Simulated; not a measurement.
## How far is this Nb₂O₅ from the hull?

These are results of DFT PBE, scalar-relativistic, plane waves, PAW, not measurements. All cells share a 420 eV cutoff and Γ-centred k meshes spaced at most about 0.3 Å⁻¹ (2π included). No spin polarisation.

The zero of energy is the elements' standard structures at the same level (O₂ as a molecule); no fitted shifts are applied.

All energies are static (0 K, no zero-point motion).

The competitors are the elements and 8 reference phases of this chemical system (from databases or known types: Nb12O29, Nb2O3, Nb2O5, Nb2O7, Nb4O5, NbO, NbO2, NbO3), relaxed at the same level; other known phases may be missing.

The candidate was reached from: 5-connected net, bridging atoms on its edges.

```cif
data_structure
_symmetry_space_group_name_H-M 'I4/mmm'
_symmetry_Int_Tables_number 139
_cell_length_a 5.2700
_cell_length_b 5.2700
_cell_length_c 9.6550
_cell_angle_alpha 90.000
_cell_angle_beta 90.000
_cell_angle_gamma 90.000
_cell_volume 268.15
loop_
_atom_site_label
_atom_site_type_symbol
_atom_site_symmetry_multiplicity
_atom_site_Wyckoff_symbol
_atom_site_fract_x
_atom_site_fract_y
_atom_site_fract_z
_atom_site_occupancy
Nb1 Nb 4 e 0.50000 0.50000 0.30341 1
O1 O 8 f 0.25000 0.25000 0.25000 1
O2 O 2 a 0.00000 0.00000 0.00000 1
```

Question: Where does it stand against these competitors?

Answer: Not the lowest form: another structure of the same formula lies lower. Its formation energy is -2.556 eV/atom. The lowest competing phase at this composition is this:

```json
{"phase": "Nb2O5", "space group": "C2/m (No. 12)", "source": "Materials Project", "share of atoms": "1.0000", "ΔE_f (eV/atom)": "-2.661"}
```

The candidate lies 105 meV/atom above this phase. The candidate matches no cell in the subsets of the Crystallography Open Database and the Materials Project at hand. It is metastable at best. Shaken at random and relaxed again it fell by 71 meV/atom, so it probably isn't a firm minimum.
